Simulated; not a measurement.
Computed with DFT PBE, scalar-relativistic, plane waves, PAW. All cells share a 420 eV cutoff and Γ-centred k meshes spaced about 0.3 Å⁻¹ or finer (0.25 for metals, 2π included). No spin polarisation. Cell and atoms relax within the symmetry of the start, first on a coarse mesh.

One candidate of a structure search for Al3Ga3N2 was a cell proposed by chemical analogy (P3m1), with a guessed size:

```cif
data_structure
_symmetry_space_group_name_H-M 'P 1'
_symmetry_Int_Tables_number 1
_cell_length_a 3.1000
_cell_length_b 3.1000
_cell_length_c 14.1000
_cell_angle_alpha 90.000
_cell_angle_beta 90.000
_cell_angle_gamma 120.000
_cell_volume 117.35
loop_
_atom_site_label
_atom_site_type_symbol
_atom_site_fract_x
_atom_site_fract_y
_atom_site_fract_z
_atom_site_occupancy
Al1 Al 0.33333 0.66667 0.17700 1
Al2 Al 0.00000 0.00000 0.00000 1
Al3 Al 0.66667 0.33333 0.67800 1
Ga1 Ga 0.00000 0.00000 0.35500 1
Ga2 Ga 0.33333 0.66667 0.51700 1
Ga3 Ga 0.33333 0.66667 0.83900 1
N1 N 0.00000 0.00000 0.13500 1
N2 N 0.33333 0.66667 0.31200 1
```

Question: Where does the relaxation end?

Answer: It goes from P3m1 at 14.7 Å³/atom to P3m1 at 15.0 Å³/atom. Conventional cell: a = 3.095 Å, c = 14.486 Å. Al on its first site is surrounded by 4 N at 1.89 Å, 9 Al at 3.09–3.11 Å and 3 Ga at 3.22 Å; Al on its second site has 1 N at 1.92 Å, 3 Ga at 2.86 Å and 9 Al at 3.09–3.11 Å; around Ga on its first site lie 3 N at 1.95 Å, 9 Ga at 2.98–3.09 Å and 3 Al at 3.22 Å; N on its first site is surrounded by 4 Al at 1.89–1.92 Å; 4 more sites not described.

Space group P3m1 (No. 156). a = 3.095 Å, b = 3.095 Å, c = 14.486 Å, α = 90.00°, β = 90.00°, γ = 120.00°
```tsv
atom	site	symmetry	x	y	z
Al	1b	3m.	0.3333	0.6667	0.1737
Al	1a	3m.	0.0000	0.0000	0.9982
Al	1c	3m.	0.6667	0.3333	0.6804
Ga	1a	3m.	0.0000	0.0000	0.3584
Ga	1b	3m.	0.3333	0.6667	0.5230
Ga	1b	3m.	0.3333	0.6667	0.8444
N	1a	3m.	0.0000	0.0000	0.1305
N	1b	3m.	0.3333	0.6667	0.3044
```

Question: How far does this end lie above the lowest Al3Ga3N2 cell of the search, and what is that cell?

Answer: It lies 220 meV/atom above the lowest cell, which is no proven ground state. Space group R3m (No. 160), trigonal, a = 3.085 Å, c = 43.903 Å. Al on its first site is surrounded by 4 N at 1.88–1.92 Å and 12 Al at 3.09–3.11 Å; Al on its second site has 3 N at 1.89 Å and 1 Ga at 2.61 Å; Ga on its first site is surrounded by 1 Al at 2.61 Å, 3 Ga at 2.83 Å and 6 Ga at 3.09 Å; around N on its first site lie 4 Al at 1.88–1.94 Å; 4 more sites not described. Counting Al or Ga atoms around N (for each partner element, those within 1.25 times its shortest distance or 1.15 times the sum of covalent radii, where it is the nearest in units of that sum or under 1.3), the guess's end and the lowest cell both have N 4. The lowest cell has 15.1 Å³/atom and no gap on its mesh; the guess's end has none either.

Trial moments fell under 0.15 μB along the way in P3m1; another start might hold them. The guess's end is held by its symmetry and can be a saddle point. Some types were kept out of the candidates beforehand, so the set may lack a known form.

The relaxation keeps the layered motif of the guess, a nitride slab joined to metal layers, but ends 220 meV/atom above the lowest cell found. Nitrogen has four metal neighbours in both cells and the volumes are nearly equal, so neither the nitrogen coordination number nor the packing density accounts for the gap in energy. The likelier cause is which metal binds nitrogen. In the guess's end, one Ga layer caps the nitride slab through Ga–N bonds while one Al layer sits among Ga, away from nitrogen. The lowest cell seems to place Al at the nitride boundary instead, which favours the stronger, more polar Al–N bond; different metal stacking may also contribute. The missing gap in both cells fits the composition: nitrogen can take up only part of the metal valence electrons, and the rest remain in metal–metal bonding states. The energy comparison doesn't show that either cell would resist separation into AlN and an Al–Ga metal.

Wall times with 8 atoms in the input, where recorded: PBE single point (2 runs), 41 to 43 s each; PBE cell relaxation (3 runs), 87 s to 7.8 min each. They ran on one thread of Intel Xeon at 2.5 GHz (Skylake/Cascade Lake). Launch command: `dft run input.yaml --threads 1 --pin off --max-ram 2560MiB --backend cpu --events-out ev --progress --plain --runs-dir out`. This isn't a like-for-like benchmark. The hosts were shared, so the times are rough. The program was a development build.
